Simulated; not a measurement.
PtTe2 as a single layer and stacked, in the program: the sheet was relaxed with r2SCAN, the bulk with r2SCAN+rVV10. Computed values alone, no measurements; non-magnetic cells, some hypothetical.

- 1T monolayer: the sheet's in-plane cell has a = 3.983 Å, b = 3.983 Å (γ = 120.0°), and its outermost atoms lie 2.79 Å apart along the normal. Pt has 6 Te at 2.69 Å; Te has 3 Pt at 2.69 Å.
- CdI2 type: space group P-3m1 (No. 164), trigonal; a = 4.038 Å, c = 5.311 Å in the conventional setting, 25.00 Å³ an atom. Around Pt lie 6 Te at 2.70 Å; around Te lie 3 Pt at 2.70 Å.

Bulk gaps (eV; d direct, i indirect): CdI2 type: r2SCAN none (overlap 1.33).

(1) What happens to the gap in the single layer?

(2) How does the in-plane lattice length compare?

Results:

(1) r2SCAN 0.86 i (Γ → K–Γ (0.27)) eV. With r2SCAN that is +2.19 eV against CdI2 type.

(2) 3.983 Å in the sheet, 4.038 Å in CdI2 type (the functionals differ).

No spin-orbit coupling is included; it can move band edges with weight on the heavy atoms by tenths of an eV.

Where bands overlap the cell is a metal at that level, and these k meshes limit energies, forces and stress.

Where an edge lies off the special points, it is a point of the mesh or the k point where a search put PBE's edge or least direct gap, reused for the other functionals, whose own edges may lie a little apart.

Timing: 8 timed runs behind this (inputs of 3 atoms) took 2.1 to 20 s of wall time each (median 12 s), on 2 to 4 threads of AMD EPYC 7R13 (Zen 3) or Intel Xeon 6975P-C (Granite Rapids), plus one NVIDIA H100 GPU for 2 of the runs. The hosts were shared with other jobs. The program was a development build.
